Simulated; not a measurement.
# Cell size: Fe started on a Ge site in diamond Ge, PBEsol

Calculated with an electronic-structure code (density functional theory, PAW, plane waves); no spin–orbit coupling unless a column names it. The same defect in supercells of different size, relaxed with PBEsol. Formation energies against the elements, Fermi level at the valence top; assumed dielectric constant 16.0. The cell of about 128 atoms has the shape of the primitive cell, so its k point is another point of the crystal's zone.

```
charge  atoms    k point  without corrections (eV)  monopole (eV)  alignment (eV)  corrected (eV)  moment (μB)  wall time, shared host (relaxation)
    −1     64  (¼, ¼, ¼)                      1.48           0.11           -0.02            1.57          1.0                  14 s on NVIDIA H100
    −1    128  (¼, ¼, ¼)                      1.08           0.09            0.01            1.18          1.0                 24 s on NVIDIA GB200
```

How far do the cells differ, before and after the corrections?

q = −1: 0.40 eV before, 0.39 eV after. What remains can come from the overlap of the defect's states with their images, strain, the one k point and ends in slightly different structures.

The larger cell lowers the formation energy of the negative charge state from 1.57 to 1.18 eV, and the electrostatic corrections leave that difference almost untouched. This is expected in germanium, whose strong dielectric screening makes the interaction between charged images weak: the monopole term is only about 0.1 eV in either cell and changes little between them. The size dependence therefore lies mainly outside the long-range electrostatics.

The moment of 1.0 μB in both cells argues against a change of spin state as the cause. It fits a low-spin centre with one unpaired electron, probably in an orbital that mixes Fe 3d with the sp³ hybrids of the neighbouring Ge atoms. Such a state reaches further into the host than a pure d orbital and would be more sensitive to the cell. Two cells of different shape don't define a scaling law, so the lower value can't be taken as the dilute limit.
